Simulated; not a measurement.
**Sb started on a H site and Sb started on a H site, 5.87 Å apart on the ideal sites in rocksalt NaH, 64 atoms, charge 0**

The calculation used DFT, PBEsol, PAW, plane waves.

Command:

```sh
dft run in.yaml --threads 8 --pin off --max-ram 118750MiB --runs-dir r --events-out ev --progress --plain --backend cuda --devices 0, --max-vram 170GiB
```

The input less its lattice and atoms (starting moments on atoms near the defect: 2 μB in all):

```yaml
crystal:
  symmetry: { detect: false }
kpoints:
  mp_grid: { grid: [1, 1, 1], shift: [0.25, 0.25, 0.25] }
hamiltonian:
  xc: pbesol
magnetization:
  spin_polarized: true
  initial_magnetization: 2
  spin_locking: { lock_magnetization: hard }
scf:
  occupations: { method: fermi_dirac, width: 0.01 }
relax:
  f_tol: 0.03
  max_steps: 80
  escape_saddle: false
  adjacent_minimum: "off"
output:
  forces: true
  eigenvalues: true
  populations: true
```

Start:

```
H Sb Na
1.0
     9.58553    0.00000    0.00000
     0.00000    9.58553    0.00000
     0.00000    0.00000    9.58553
H Sb Na
30 2 32
Direct
  0.25418 0.00045 0.00335
  0.25188 0.00112 0.50030
  0.25100 0.50248 0.00153
  0.74896 0.99612 0.99994
  0.75059 0.99772 0.50204
  0.75273 0.50245 0.99627
  0.75180 0.50077 0.49958
  0.00214 0.25096 0.49877
  0.00138 0.74837 0.99961
  0.99816 0.75100 0.49926
  0.49913 0.25011 0.99748
  0.49865 0.25149 0.50009
  0.49985 0.75176 0.99790
  0.49966 0.75196 0.49860
  0.99699 0.99960 0.25006
  0.00053 0.99917 0.75118
  0.99579 0.49761 0.24619
  0.99936 0.50216 0.74669
  0.50142 0.00083 0.24936
  0.49992 0.00034 0.74641
  0.50191 0.49786 0.24608
  0.49615 0.49383 0.75161
  0.25329 0.25108 0.24873
  0.24845 0.24805 0.74882
  0.25259 0.75332 0.25154
  0.24830 0.75048 0.75225
  0.74845 0.25490 0.25220
  0.75004 0.24900 0.74871
  0.74700 0.75095 0.25021
  0.74756 0.74638 0.74938
  0.25109 0.50260 0.49609
  0.99676 0.25131 0.00113
  0.99618 0.99956 0.00018
  0.00000 0.00092 0.49638
  0.00424 0.49751 0.99930
  0.99812 0.49989 0.49919
  0.50152 0.00046 0.00687
  0.49877 0.99982 0.50081
  0.50159 0.50244 0.99723
  0.50279 0.49662 0.50258
  0.25234 0.24865 0.00060
  0.25183 0.25083 0.49593
  0.24824 0.74435 0.99962
  0.24489 0.74761 0.50144
  0.74490 0.25296 0.99871
  0.75181 0.25189 0.50054
  0.75173 0.74444 0.00228
  0.75115 0.74750 0.50128
  0.25195 0.99721 0.24931
  0.24768 0.99986 0.74863
  0.24756 0.50009 0.24924
  0.25153 0.49834 0.74800
  0.75055 0.99925 0.25313
  0.75100 0.00461 0.74998
  0.74732 0.49821 0.25420
  0.75284 0.49988 0.74953
  0.00011 0.25219 0.25149
  0.00079 0.25030 0.75006
  0.99653 0.74890 0.24829
  0.99956 0.75136 0.75255
  0.49846 0.25094 0.25213
  0.49980 0.24855 0.75321
  0.49744 0.74744 0.24737
  0.50059 0.75101 0.74970
```

Steps:

| step | energy less the first (eV) | largest force component (eV/Å) |
| --- | --- | --- |
| start | 0.000 | 3.763 |
| 1 | -4.927 | 1.578 |
| 2 | -6.691 | 0.227 |
| 3 | -6.878 | 0.239 |
| 4 | -7.027 | 0.249 |
| 5 | -7.200 | 0.335 |
| 6 | -7.494 | 0.709 |
| 7 | -7.868 | 0.954 |
| 8 | -8.149 | 0.403 |
| 9 | -8.327 | 0.121 |
| 10 | -8.397 | 0.069 |
| 11 | -8.420 | 0.096 |
| 12 | -8.439 | 0.075 |
| 13 | -8.454 | 0.058 |
| 14 | -8.463 | 0.026 |
| 15 | -8.463 | 0.026 |
| 16 | -8.465 | 0.031 |
| 17 | -8.467 | 0.031 |
| 18 | -8.469 | 0.024 |
| 19 | -8.469 | 0.024 |

A structure on the way, about -6.69 eV from the start:

```
H Sb Na
1.0
     9.58553    0.00000    0.00000
     0.00000    9.58553    0.00000
     0.00000    0.00000    9.58553
H Sb Na
30 2 32
Direct
  0.25671 0.99491 0.00158
  0.24980 0.00000 0.50007
  0.25970 0.51150 0.99824
  0.74235 0.98977 0.00011
  0.75090 0.99971 0.50199
  0.74602 0.50647 0.99895
  0.75020 0.49996 0.49902
  0.99297 0.24226 0.50036
  0.00130 0.74944 0.00063
  0.99498 0.75427 0.49927
  0.49910 0.25004 0.99859
  0.50362 0.24660 0.49978
  0.49916 0.74967 0.99840
  0.50579 0.75626 0.49961
  0.99896 0.99148 0.25890
  0.00116 0.99687 0.74820
  0.99767 0.49679 0.24476
  0.99770 0.50621 0.74521
  0.49972 0.00182 0.25042
  0.49849 0.00162 0.74866
  0.50677 0.49873 0.24144
  0.50316 0.49615 0.75502
  0.25437 0.24918 0.25228
  0.25123 0.24692 0.74809
  0.25023 0.75557 0.24522
  0.24737 0.75583 0.75538
  0.74361 0.25207 0.25784
  0.74308 0.25094 0.74186
  0.74986 0.74808 0.25060
  0.74972 0.74704 0.74906
  0.24881 0.49983 0.49717
  0.00038 0.25266 0.00031
  0.99702 0.96547 0.00369
  0.99250 0.99378 0.49925
  0.99813 0.53703 0.99522
  0.96286 0.50462 0.50048
  0.50094 0.99138 0.00304
  0.50689 0.99959 0.49977
  0.50708 0.50858 0.99807
  0.53592 0.49833 0.50250
  0.28617 0.24384 0.00124
  0.25595 0.21321 0.49865
  0.25706 0.75642 0.99927
  0.24754 0.78608 0.50133
  0.71391 0.25100 0.99897
  0.74345 0.24235 0.50058
  0.74273 0.74777 0.00088
  0.74970 0.75703 0.50049
  0.24800 0.00027 0.24074
  0.24769 0.00156 0.75928
  0.24824 0.49688 0.21056
  0.24746 0.49544 0.78579
  0.75162 0.00168 0.24945
  0.75165 0.00358 0.75250
  0.74966 0.49717 0.24138
  0.75318 0.49703 0.75972
  0.00287 0.24939 0.28671
  0.00299 0.25506 0.71320
  0.00021 0.74808 0.25784
  0.00086 0.74947 0.74232
  0.49845 0.25266 0.25967
  0.49823 0.25046 0.74174
  0.49728 0.74691 0.25144
  0.49832 0.74906 0.74842
```

End:

```
H Sb Na
1.0
     9.58553    0.00000    0.00000
     0.00000    9.58553    0.00000
     0.00000    0.00000    9.58553
H Sb Na
30 2 32
Direct
  0.26627 0.98250 0.99662
  0.24648 0.00472 0.50866
  0.27388 0.53996 0.96279
  0.74446 0.99392 0.00801
  0.74448 0.00149 0.51139
  0.74485 0.51684 0.00003
  0.72852 0.50189 0.49737
  0.97823 0.24071 0.52319
  0.00160 0.75793 0.01337
  0.98202 0.75949 0.51215
  0.49884 0.26417 0.01135
  0.50485 0.24616 0.50543
  0.50630 0.75354 0.00347
  0.50184 0.75987 0.50547
  0.99558 0.98500 0.27906
  0.99972 0.00413 0.76326
  0.02527 0.40034 0.15321
  0.99097 0.52038 0.74334
  0.50441 0.99696 0.25522
  0.49753 0.00858 0.76048
  0.50307 0.49661 0.23448
  0.50216 0.50505 0.74274
  0.26777 0.23695 0.28104
  0.26444 0.24850 0.73421
  0.25364 0.77081 0.25627
  0.24748 0.76035 0.74707
  0.74064 0.24917 0.27159
  0.74121 0.25717 0.75132
  0.75695 0.73923 0.25688
  0.74946 0.75433 0.75619
  0.19856 0.50991 0.40392
  0.02443 0.26716 0.02839
  0.99275 0.97564 0.01617
  0.98947 0.99474 0.51715
  0.99750 0.54925 0.96594
  0.93875 0.51902 0.53196
  0.50938 0.98502 0.01165
  0.50449 0.00153 0.50263
  0.50980 0.51831 0.98569
  0.50313 0.50445 0.49776
  0.29990 0.19981 0.95020
  0.26740 0.22738 0.51214
  0.25878 0.75609 0.00555
  0.25868 0.78432 0.50955
  0.72601 0.24871 0.00584
  0.73895 0.24632 0.50913
  0.74523 0.75446 0.01034
  0.73837 0.76111 0.50224
  0.24561 0.00798 0.24263
  0.24601 0.99415 0.75144
  0.28127 0.41929 0.14036
  0.24684 0.50336 0.74387
  0.75432 0.00210 0.25683
  0.74900 0.00653 0.76087
  0.74314 0.49091 0.24103
  0.74080 0.50333 0.76293
  0.00637 0.22774 0.31399
  0.99921 0.26048 0.73492
  0.00989 0.75071 0.26967
  0.99990 0.76345 0.74626
  0.50564 0.24519 0.26673
  0.50796 0.25849 0.73892
  0.49131 0.74160 0.25602
  0.49778 0.75456 0.75273
```

Self-consistency was reached.

Time: 14 s of wall time on one NVIDIA GB200 with 8 processor threads, on a host shared with other runs; peak host memory 1.9 GiB.

**Question.** How much energy did the relaxation gain, and which atom moved most?

**Answer.** 8.47 eV in 19 steps, from a start with small random displacements; atom 51 (Na) moved 1.34 Å, the median atom 0.17 Å (drift of the whole cell removed).

The moment started at 2 μB and ended at 2.0 μB; no other spin state is shown. The one k point has no symmetry partners, which can distort the end along one axis.
